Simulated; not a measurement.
## From Zn2S to Cd2S

Level of theory: DFT PBE, scalar-relativistic, plane waves, PAW. Settings: cutoff 420 eV, Γ-centred meshes spaced at most about 0.3 Å⁻¹, and about 0.25 Å⁻¹ or finer for metals (2π included), Gaussian smearing. No spin polarisation.

The zero of energy is the elements' standard structures at the same level; no fitted shifts are applied.

Zn2S in the anti-cadmium iodide type (P-3m1 (No. 164); invented) has a = 3.518 Å, c = 4.858 Å, 17.36 Å³/atom, shortest distance 2.52 Å (Zn–S), formation energy -0.23 eV/atom, no gap on its mesh:

```cif
data_structure
_symmetry_space_group_name_H-M 'P-3m1'
_symmetry_Int_Tables_number 164
_cell_length_a 3.5179
_cell_length_b 3.5179
_cell_length_c 4.8581
_cell_angle_alpha 90.000
_cell_angle_beta 90.000
_cell_angle_gamma 120.000
_cell_volume 52.07
loop_
_atom_site_label
_atom_site_type_symbol
_atom_site_symmetry_multiplicity
_atom_site_Wyckoff_symbol
_atom_site_fract_x
_atom_site_fract_y
_atom_site_fract_z
_atom_site_occupancy
Zn1 Zn 2 d 0.33333 0.66667 0.30536 1
S1 S 1 a 0.00000 0.00000 0.00000 1
```

**Question.** Predict cell, gap and energy of Cd2S in the same type.

**Answer.** Cd2S (invented) has a = 3.801 Å, c = 5.412 Å, 22.57 Å³/atom, shortest distance 2.73 Å (Cd–S), formation energy -0.30 eV/atom, no gap on its mesh. The volume per atom changes by +30.0 % and the formation energy by -0.06 eV/atom (from unrounded values). The covalent radius goes from 1.22 Å (Zn) to 1.44 Å (Cd), a change of +0.22 Å, and the nearest contact of that site goes from 2.52 Å (Zn–S) to 2.73 Å (Cd–S); the electronegativity goes from 1.65 to 1.69. The lowest form of Zn2S computed here is another, P3_121 (invented), 4 meV/atom lower. So small a margin is within the noise. The lowest form of Cd2S computed here is another, P-4m2 (invented), 12 meV/atom lower.

```
Cd S
1.0
     3.80092    0.00000    0.00000
    -1.90046    3.29169    0.00000
     0.00000    0.00000    5.41192
Cd S
2 1
Direct
  0.66667 0.33333 0.69878
  0.33333 0.66667 0.30122
  0.00000 0.00000 0.00000
```

The reference form of S is held partly by dispersion forces, which this level lacks. A cell with a lower form of its own composition isn't stable at this level. Some structure types and database cells were kept out of the candidates from the start, so a known form may be missing.
